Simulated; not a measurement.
A relaxation computed with an electronic-structure code, from input to last step.

```yaml
crystal:
  lattice:
    - [5.1036760603, 0.0, 0.0]
    - [-2.5518380301, 4.4199131209, 0.0]
    - [0.0, 0.0, 8.9162480979]
  atoms:
    - { symbol: Ca, position: [0.3333333333, 0.6666666667, 0.25] }
    - { symbol: Ca, position: [0.6666666667, 0.3333333333, 0.75] }
    - { symbol: Hf, position: [0.0, 0.0, 0.25] }
    - { symbol: Hf, position: [0.0, 0.0, 0.75] }
    - { symbol: Hf, position: [0.3333333333, 0.6666666667, 0.5833] }
    - { symbol: Hf, position: [0.6666666667, 0.3333333333, 0.0833] }
    - { symbol: Hf, position: [0.3333333333, 0.6666666667, 0.9167] }
    - { symbol: Hf, position: [0.6666666667, 0.3333333333, 0.4167] }
basis:
  ecutwfc: 420
kpoints:
  mp_grid: { grid: [6, 6, 2] }
hamiltonian:
  xc: pbe
scf:
  occupations: { method: gaussian, width: 0.1 }
  lower_state_search: "off"
output:
  forces: true
  stress: true
  eigenvalues: true
relax:
  adjacent_minimum: "off"
  f_tol: 0.04
  max_steps: 70
  cell: { stress_tol: 0.4 }
```

```bash
dft run input.yaml --threads 1 --pin off --max-ram 2560MiB --backend cpu --events-out ev --progress --plain --runs-dir out
```

Method: DFT PBE, scalar-relativistic, plane waves, PAW.

Of 6 frames 6 are shown, positions in Å and forces in eV/Å; the SCF threshold varies from step to step. Steps run on the plane waves of an earlier cell, with a Pulay correction in the pressure. The basis is chosen afresh for the last frame, the zero of the energies, and at times for earlier ones too; energy and pressure step there, also at an unchanged geometry.

```xyz
8
Lattice="5.1037 0.0000 0.0000 -2.5518 4.4199 0.0000 0.0000 0.0000 8.9162" Properties=species:S:1:pos:R:3:forces:R:3 pbc="T T T" step=1 free_energy_over_end_meV_per_atom=24.18 pressure_GPa=0.58
Ca    0.0000    2.9466    2.2291    0.0000    0.0000    0.0000
Ca    2.5518    1.4733    6.6872    0.0000    0.0000    0.0000
Hf    0.0000    0.0000    2.2291    0.0000    0.0000    0.0000
Hf    0.0000    0.0000    6.6872    0.0000    0.0000    0.0000
Hf    0.0000    2.9466    5.2008    0.0000    0.0000    0.7582
Hf    2.5518    1.4733    0.7427    0.0000    0.0000    0.7582
Hf    0.0000    2.9466    8.1735    0.0000    0.0000   -0.7582
Hf    2.5518    1.4733    3.7154    0.0000    0.0000   -0.7582
8
Lattice="5.1056 0.0000 0.0000 -2.5528 4.4216 0.0000 0.0000 0.0000 9.1363" Properties=species:S:1:pos:R:3:forces:R:3 pbc="T T T" step=2 free_energy_over_end_meV_per_atom=17.61 pressure_GPa=1.24
Ca    0.0000    2.9477    2.2841    0.0000    0.0000    0.0000
Ca    2.5528    1.4739    6.8522    0.0000    0.0000    0.0000
Hf    0.0000    0.0000    2.2841    0.0000    0.0000    0.0000
Hf    0.0000    0.0000    6.8522    0.0000    0.0000    0.0000
Hf    0.0000    2.9477    5.4684    0.0000    0.0000   -0.9315
Hf    2.5528    1.4739    0.9003    0.0000    0.0000   -0.9315
Hf    0.0000    2.9477    8.2361    0.0000    0.0000    0.9315
Hf    2.5528    1.4739    3.6679    0.0000    0.0000    0.9315
8
Lattice="5.1013 0.0000 0.0000 -2.5506 4.4178 0.0000 0.0000 0.0000 9.1946" Properties=species:S:1:pos:R:3:forces:R:3 pbc="T T T" step=3 free_energy_over_end_meV_per_atom=2.43 pressure_GPa=-0.10
Ca    0.0000    2.9452    2.2986    0.0000    0.0000    0.0000
Ca    2.5506    1.4726    6.8959    0.0000    0.0000    0.0000
Hf    0.0000    0.0000    2.2986    0.0000    0.0000    0.0000
Hf    0.0000    0.0000    6.8959    0.0000    0.0000    0.0000
Hf    0.0000    2.9452    5.4401    0.0000    0.0000    0.0542
Hf    2.5506    1.4726    0.8428    0.0000    0.0000    0.0542
Hf    0.0000    2.9452    8.3517    0.0000    0.0000   -0.0542
Hf    2.5506    1.4726    3.7544    0.0000    0.0000   -0.0542
8
Lattice="5.0814 0.0000 0.0000 -2.5407 4.4006 0.0000 0.0000 0.0000 9.2773" Properties=species:S:1:pos:R:3:forces:R:3 pbc="T T T" step=4 free_energy_over_end_meV_per_atom=0.81 pressure_GPa=-0.02
Ca    0.0000    2.9337    2.3193    0.0000    0.0000    0.0000
Ca    2.5407    1.4669    6.9580    0.0000    0.0000    0.0000
Hf    0.0000    0.0000    2.3193    0.0000    0.0000    0.0000
Hf    0.0000    0.0000    6.9580    0.0000    0.0000    0.0000
Hf    0.0000    2.9337    5.4947    0.0000    0.0000    0.0191
Hf    2.5407    1.4669    0.8560    0.0000    0.0000    0.0191
Hf    0.0000    2.9337    8.4213    0.0000    0.0000   -0.0191
Hf    2.5407    1.4669    3.7827    0.0000    0.0000   -0.0191
8
Lattice="5.0515 0.0000 0.0000 -2.5258 4.3747 0.0000 0.0000 0.0000 9.4260" Properties=species:S:1:pos:R:3:forces:R:3 pbc="T T T" step=5 free_energy_over_end_meV_per_atom=0.14 pressure_GPa=-0.12
Ca    0.0000    2.9165    2.3565    0.0000    0.0000    0.0000
Ca    2.5258    1.4582    7.0695    0.0000    0.0000    0.0000
Hf    0.0000    0.0000    2.3565    0.0000    0.0000    0.0000
Hf    0.0000    0.0000    7.0695    0.0000    0.0000    0.0000
Hf    0.0000    2.9165    5.5891    0.0000    0.0000   -0.0042
Hf    2.5258    1.4582    0.8761    0.0000    0.0000   -0.0042
Hf    0.0000    2.9165    8.5499    0.0000    0.0000    0.0042
Hf    2.5258    1.4582    3.8369    0.0000    0.0000    0.0042
8
Lattice="5.0515 0.0000 0.0000 -2.5258 4.3747 0.0000 0.0000 0.0000 9.4260" Properties=species:S:1:pos:R:3:forces:R:3 pbc="T T T" step=6 free_energy_over_end_meV_per_atom=0.00 pressure_GPa=-0.11
Ca    0.0000    2.9165    2.3565    0.0000    0.0000    0.0000
Ca    2.5258    1.4582    7.0695    0.0000    0.0000    0.0000
Hf    0.0000    0.0000    2.3565    0.0000    0.0000    0.0000
Hf    0.0000    0.0000    7.0695    0.0000    0.0000    0.0000
Hf    0.0000    2.9165    5.5891    0.0000    0.0000   -0.0037
Hf    2.5258    1.4582    0.8761    0.0000    0.0000   -0.0037
Hf    0.0000    2.9165    8.5499    0.0000    0.0000    0.0037
Hf    2.5258    1.4582    3.8369    0.0000    0.0000    0.0037
```

The start puts this composition into another compound's structure type, which needn't suit it. At the end the space group is P6_3/mmc (tolerance 0.05 Å).

Time: 2.5 min on 1 thread of Arm Neoverse V1, with other jobs on the host, peak memory 0.58 GiB.

The k mesh is coarse. Spin–orbit coupling is left out, which can shift energies with elements as heavy as these.